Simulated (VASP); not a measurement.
# BP (I-4m2) in VASP: settings compared

One crystal, BP, is run at these levels: PBE, r2SCAN, HSE06; tasks: single point.

Program: VASP 6.6.1. These are calculated values, not measurements. Logs are shortened: lines on timing, memory, paths and dates and some standing lists are left out, and cuts for length are marked.

## 1. The cell of the first run

It takes space group I-4m2 (No. 119, tetragonal). The conventional cell has a = 3.208 Å, b = 3.208 Å, c = 4.451 Å, α = 90.00°, β = 90.00°, γ = 90.00°. B (site symmetry -4m2) is surrounded by 4 P at 1.95 Å. Around P (site symmetry -4m2) lie 4 B at 1.95 Å.

The cell was built by a generator and needn't be a form met in nature.

## 2. Single point, PBE (uniaxial_z strain -1.9%)

INCAR

```
SYSTEM = BP
ALGO = Normal
EDIFF = 1E-6
ENCUT = 520
GGA = PE
ISIF = 2
ISMEAR = -1
LASPH = .TRUE.
LCHARG = .FALSE.
LREAL = .FALSE.
LWAVE = .FALSE.
NBANDS = 11
NELM = 100
PREC = Accurate
SIGMA = 0.02
```

KPOINTS

```
k-points
0
G
  10 10 10
  0 0 0
```

POSCAR

```
BP
1.0
    0.0000000000      2.2683156724      2.2254445061
    2.2683156724      0.0000000000      2.2254445061
    2.2683156724      2.2683156724      0.0000000000
B P
1 1
Direct
    0.0000000000      0.0000000000      0.0000000000
    0.2500000000      0.2500000000      0.2500000000
```

Potentials or basis: VASP PAW PBE potentials, release 64 (B, P).

The run is started by

```bash
$ cat potpaw_PBE.64/B/POTCAR potpaw_PBE.64/P/POTCAR > POTCAR
$ mpirun -np 1 vasp_std > vasp.out
```

OUTCAR:

```text
SYSTEM = BP
   EDIFF = 1E-6
   ENCUT = 520
   GGA = PE
   ISIF = 2
   ISMEAR = -1
   LASPH = .TRUE.
   LREAL = .FALSE.
   NELM = 100
   PREC = Accurate

 ion  position               nearest neighbor table
   1  0.000  0.000  0.000-   2 1.95   2 1.95   2 1.95   2 1.95
   2  0.250  0.250  0.250-   1 1.95   1 1.95   1 1.95   1 1.95

  LATTYP: Found a body centered tetragonal cell.
 ALAT       =     3.2078827877
 C/A-ratio  =     1.3874849260

  Lattice vectors:

 A1 = (   0.0000000000,  -2.2683156724,  -2.2254445061)
 A2 = (   0.0000000000,   2.2683156724,  -2.2254445061)
 A3 = (   2.2683156724,   0.0000000000,   2.2254445061)

Analysis of symmetry for initial positions (statically):
=====================================================================
 Subroutine PRICEL returns:
 Original cell was already a primitive cell.

 Routine SETGRP: Setting up the symmetry group for a
 body centered tetragonal supercell.

 Subroutine GETGRP returns: Found  8 space group operations
 (whereof  8 operations were pure point group operations)
 out of a pool of 16 trial point group operations.

The static configuration has the point symmetry D_2d.

Analysis of symmetry for dynamics (positions and initial velocities):
=====================================================================
 Subroutine PRICEL returns:
 Original cell was already a primitive cell.

 Routine SETGRP: Setting up the symmetry group for a
 body centered tetragonal supercell.

 Subroutine GETGRP returns: Found  8 space group operations
 (whereof  8 operations were pure point group operations)
 out of a pool of 16 trial point group operations.

The dynamic configuration has the point symmetry D_2d.

 Subroutine INISYM returns: Found  8 space group operations
 (whereof  8 operations are pure point group operations),
 and found     1 'primitive' translations

----------------------------------------------------------------------------------------

                                     Primitive cell

  volume of cell :      22.9010

  direct lattice vectors                    reciprocal lattice vectors
     0.000000000  2.268315672  2.225444506    -0.220427873  0.220427873  0.224674216
     2.268315672  0.000000000  2.225444506     0.220427873 -0.220427873  0.224674216
     2.268315672  2.268315672  0.000000000     0.220427873  0.220427873 -0.224674216

  length of vectors
     3.177712894  3.177712894  3.207882788     0.384259545  0.384259545  0.384259545

  position of ions in fractional coordinates (direct lattice)
     0.000000000  0.000000000  0.000000000
     0.250000000  0.250000000  0.250000000
[... 87 lines left out ...]
   PSTRESS=    0.0 pullay stress
   NELECT =       8.0000    total number of electrons
   NUPDOWN=      -1.0000    fix difference up-down
   EMIN   =  10.00;   EMAX   =-10.00  energy-range for DOS
   EFERMI =   0.00;   METHOD = LEGACY
   ISMEAR =    -1;   SIGMA  =   0.02  broadening in eV -4-tet -1-fermi 0-gaus
   EFERMI_NEDOS =   21; number of points for ismear=-14 and -15
   IALGO  =     38    algorithm
   IMIX   =      4    mixing-type and parameters
     AMIX     =   0.40;   BMIX     =  1.00
     AMIX_MAG =   1.60;   BMIX_MAG =  1.00
  volume/ion in A,a.u.               =      11.45        77.27
  Fermi-wavevector in a.u.,A,eV,Ry     =   1.152976  2.178809 18.086952  1.329354
  Thomas-Fermi vector in A             =   2.289623
   LORBIT       =      0    0 simple, 1 ext, 2 COOP (PROOUT), +10 PAW based schemes
   GGA     = PE    functional components
   LHFCALC =     F    Hartree Fock is set to
   AEXX    =    0.0000 exact exchange contribution
   IVDW    =     0    specifies the selected vdW correction
   LEPSILON=     F    determine dielectric tensor
   LRPA    =     F    only Hartree local field effects (RPA)
 non-spin polarized calculation
  energy-cutoff  :      520.00
  volume of cell :       22.90
 maximum number of plane-waves:       628
   NGX = 11   NGY = 11   NGZ = 11

 number of electron       8.0000001 magnetization

 Free energy of the ion-electron system (eV)
  ---------------------------------------------------
  ext. energy  EPLUGINS =         0.00000000
  ---------------------------------------------------
  free energy    TOTEN  =       -12.91815935 eV

  energy without entropy =      -12.91815935  energy(sigma->0) =      -12.91815935

 E-fermi :   8.1424     XC(G=0): -10.9939

 val. band max:        7.7948202205   @ k =   0.0000   0.0000   0.0000
 cond. band min:       8.7185476492   @ k =   0.4000   0.4000   0.0000
 fundamental gap:      0.9237274287
 Fermi energy:         8.1423744490

 k-point     1 :       0.0000    0.0000    0.0000
  band No.  band energies     occupation
      1      -7.9685      2.00000
      2       7.6102      2.00000
      3       7.6102      2.00000
      4       7.7948      2.00000
      5      11.0323      0.00000
      6      11.1406      0.00000
      7      11.1406      0.00000
      8      15.3466      0.00000
      9      19.3212      0.00000
     10      19.6038      0.00000
     11      20.1011      0.00000
[... 309 lines left out ...]
 k-point    24 :       0.4000    0.3000    0.0000
  band No.  band energies     occupation
      1      -4.9074      2.00000
      2       1.5614      2.00000
      3       3.5053      2.00000
      4       3.9718      2.00000
      5       9.3069      0.00000
      6      11.1739      0.00000
      7      17.2557      0.00000
      8      17.3144      0.00000
      9      22.0578      0.00000
     10      22.9661      0.00000
     11      25.1466      0.00000

 [... further k-points ...]

------------------------ aborting loop because EDIFF is reached ----------------------------------------

  FORCE on cell =-STRESS in cart. coord.  units (eV):
  Direction    XX          YY          ZZ          XY          YZ          ZX
  --------------------------------------------------------------------------------------
  -------------------------------------------------------------------------------------
  Total        0.3754982      0.3754982      1.0988894      0.0000000     -0.0000000      0.0000000
  in kB       26.2702793     26.2702793     76.8795479      0.0000000     -0.0000000      0.0000000
  external PRESSURE =      43.1400355 kB  Pullay stress =       0.0000000 kB

 VOLUME and BASIS-vectors are now :
 -----------------------------------------------------------------------------
  energy-cutoff  :      520.00
  volume of cell :       22.90
      direct lattice vectors                 reciprocal lattice vectors
     0.000000000  2.268315672  2.225444506    -0.220427873  0.220427873  0.224674216
     2.268315672  0.000000000  2.225444506     0.220427873 -0.220427873  0.224674216
     2.268315672  2.268315672  0.000000000     0.220427873  0.220427873 -0.224674216

 POSITION                                       TOTAL-FORCE (eV/Angst)
 -----------------------------------------------------------------------------------
      0.00000      0.00000      0.00000        -0.000000     -0.000000     -0.000000
      1.13416      1.13416      1.11272         0.000000      0.000000      0.000000
 -----------------------------------------------------------------------------------
    total drift:                                0.000000      0.000000      0.000000

  FREE ENERGIE OF THE ION-ELECTRON SYSTEM (eV)
  ---------------------------------------------------
  free  energy   TOTEN  =       -12.9181593531 eV

  energy  without entropy=      -12.9181593531  energy(sigma->0) =      -12.91815935
```

Run time: 7 s. Hardware: 1 thread of Intel Xeon 6975P-C (Granite Rapids), shared host; peak memory 0.14 GiB.

Results:

```yaml
Free_energy: -12.9182 eV
Pressure: 4.3 GPa
Band_gap_on_the_k_mesh: 0.92 eV, indirect (least direct gap 3.24 eV)
```

Stress tensor (GPa, compression positive):
```
2.63 0.00 0.00
0.00 2.63 0.00
0.00 0.00 7.69
```

A k mesh can miss the band edges.

## 3. Single point, r2SCAN (shear_xy strain +3.6%)

POSCAR

```
BP
1.0
    0.0406028505      2.2683156724      2.2683156724
    2.2683156724      0.0406028505      2.2683156724
    2.3089185229      2.3089185229      0.0000000000
B P
1 1
Direct
    0.0013805708      0.0013805708     -0.0013805708
    0.2486194292      0.2486194292      0.2513805708
```

INCAR.step1

```
SYSTEM = BP
ALGO     = Normal         ! electronic algorithm
EDIFF    = 1E-4           ! SCF threshold, eV
ENCUT    = 520            ! plane-wave cutoff, eV
GGA      = PE             ! functional
ISMEAR   = 0              ! smearing method
LASPH    = .TRUE.         ! aspherical terms in the spheres
LCHARG   = .FALSE.        ! write CHGCAR
LREAL    = .FALSE.        ! projectors in reciprocal space
LWAVE    = .TRUE.         ! write WAVECAR
NBANDS   = 11             ! bands
NELM     = 100            ! most SCF steps
PREC     = Accurate       ! precision mode
SIGMA    = 0.01           ! smearing width, eV
```

INCAR.step2

```
SYSTEM = BP
ALGO     = Normal         ! electronic algorithm
EDIFF    = 1E-6           ! SCF threshold, eV
ENCUT    = 520            ! plane-wave cutoff, eV
ISIF     = 2              ! what is computed and relaxed
ISMEAR   = 0              ! smearing method
ISTART   = 1            
LASPH    = .TRUE.         ! aspherical terms in the spheres
LCHARG   = .TRUE.         ! write CHGCAR
LELF     = .TRUE.         ! ELF
LMIXTAU  = .TRUE.       
LREAL    = .FALSE.        ! projectors in reciprocal space
LVHAR    = .TRUE.       
LWAVE    = .FALSE.        ! write WAVECAR
METAGGA  = R2SCAN         ! meta-GGA
NBANDS   = 11             ! bands
NELM     = 100            ! most SCF steps
PREC     = Accurate       ! precision mode
SIGMA    = 0.01           ! smearing width, eV
```

KPOINTS is that of step 2.

Potentials or basis: VASP PAW PBE potentials, release 64 (B, P).

The run is started by

```bash
$ cat potpaw_PBE.64/B/POTCAR potpaw_PBE.64/P/POTCAR > POTCAR
$ cp INCAR.step1 INCAR
$ mpirun -np 1 vasp_std > vasp.out
$ cp INCAR.step2 INCAR
$ mpirun -np 1 vasp_std > vasp.out
```

OUTCAR:

```text
SYSTEM = BP
   EDIFF = 1E-6
   ENCUT = 520
   ISIF = 2
   ISMEAR = 0
   ISTART = 1
   LASPH = .TRUE.
   LREAL = .FALSE.
   METAGGA = R2SCAN
   NELM = 100
   PREC = Accurate

 ion  position               nearest neighbor table
   1  0.001  0.001  0.999-   2 1.95   2 1.95   2 1.98   2 1.98
   2  0.249  0.249  0.251-   1 1.95   1 1.95   1 1.98   1 1.98

  LATTYP: Found a body centered orthorhombic cell.
 ALAT       =     3.1504616858
 B/A-ratio  =     1.0364524997
 C/A-ratio  =     1.4399893721

  Lattice vectors:

 A1 = (   2.2683156724,   0.0406028505,  -2.2683156724)
 A2 = (  -2.2683156724,  -0.0406028505,  -2.2683156724)
 A3 = (   0.0406028505,   2.2683156724,   2.2683156724)

Analysis of symmetry for initial positions (statically):
=====================================================================
 Subroutine PRICEL returns:
 Original cell was already a primitive cell.

 Routine SETGRP: Setting up the symmetry group for a
 body centered orthorhombic supercell.

 Subroutine GETGRP returns: Found  4 space group operations
 (whereof  4 operations were pure point group operations)
 out of a pool of  8 trial point group operations.

The static configuration has the point symmetry C_2v.

[... 173 lines left out ...]
      4       7.5639      2.00000
      5      10.7394      0.00000
      6      10.9898      0.00000
      7      11.3669      0.00000
      8      15.4975      0.00000
      9      19.8417      0.00000
     10      20.0497      0.00000
     11      20.0771      0.00000
[... 309 lines left out ...]
 k-point    24 :       0.4000    0.3000    0.0000
  band No.  band energies     occupation
      1      -5.7640      2.00000
      2       0.9292      2.00000
      3       3.3266      2.00000
      4       3.4069      2.00000
      5       9.2673      0.00000
      6      11.6212      0.00000
      7      17.5330      0.00000
      8      17.5793      0.00000
      9      22.4204      0.00000
     10      23.4235      0.00000
     11      25.5326      0.00000

 [... further k-points ...]

------------------------ aborting loop because EDIFF is reached ----------------------------------------

  FORCE on cell =-STRESS in cart. coord.  units (eV):
  Direction    XX          YY          ZZ          XY          YZ          ZX
  --------------------------------------------------------------------------------------
  -------------------------------------------------------------------------------------
  Total       -0.0366997     -0.0366997     -0.0791183     -1.0325584      0.0000000      0.0000000
  in kB       -2.5198340     -2.5198340     -5.4323323    -70.8963534      0.0000000      0.0000000
  external PRESSURE =      -3.4906667 kB  Pullay stress =       0.0000000 kB

 VOLUME and BASIS-vectors are now :
 -----------------------------------------------------------------------------
  energy-cutoff  :      520.00
  volume of cell :       23.33
      direct lattice vectors                 reciprocal lattice vectors
     0.040602851  2.268315672  2.268315672    -0.224445447  0.224445447  0.220427873
     2.268315672  0.040602851  2.268315672     0.224445447 -0.224445447  0.220427873
     2.308918523  2.308918523  0.000000000     0.216551600  0.216551600 -0.220427873

 POSITION                                       TOTAL-FORCE (eV/Angst)
 -----------------------------------------------------------------------------------
      2.30892      2.30892      0.00626         0.000000      0.000000     -0.003160
      1.15446      1.15446      1.12789        -0.000000     -0.000000      0.003160
 -----------------------------------------------------------------------------------
    total drift:                                0.000000      0.000000     -0.000065

  FREE ENERGIE OF THE ION-ELECTRON SYSTEM (eV)
  ---------------------------------------------------
  free  energy   TOTEN  =       -17.2928495307 eV

  energy  without entropy=      -17.2928495307  energy(sigma->0) =      -17.29284953
```

OUTCAR.step1:

```text
SYSTEM = BP
   EDIFF = 1E-4
   ENCUT = 520
   GGA = PE
   ISMEAR = 0
   LASPH = .TRUE.
   LREAL = .FALSE.
[... 559 lines left out ...]
      2.30892      2.30892      0.00626        -0.000000     -0.000000      0.023816
      1.15446      1.15446      1.12789         0.000000      0.000000     -0.023816
 -----------------------------------------------------------------------------------
    total drift:                                0.000000      0.000000     -0.000618

  FREE ENERGIE OF THE ION-ELECTRON SYSTEM (eV)
  ---------------------------------------------------
  free  energy   TOTEN  =       -12.9127445879 eV

  energy  without entropy=      -12.9127445879  energy(sigma->0) =      -12.91274459
```

Wall time 39 s (1 thread of Intel Xeon 6975P-C (Granite Rapids), shared host); peak memory 0.16 GiB.

What came out:

```yaml
Free_energy: -17.2928 eV
Pressure: -0.3 GPa
Largest_force: 0.003 eV/Å
Band_gap_on_the_k_mesh: 1.13 eV, indirect (least direct gap 3.18 eV)
```

Forces in eV/Å, atoms in the order of the input:
```
B    0.000  0.000 -0.003
P    0.000  0.000  0.003
```

Caveat: the PAW data sets were made with another functional, which shifts forces and pressure a little. A k mesh can miss the band edges.

(Continued in part 2 of 2.)
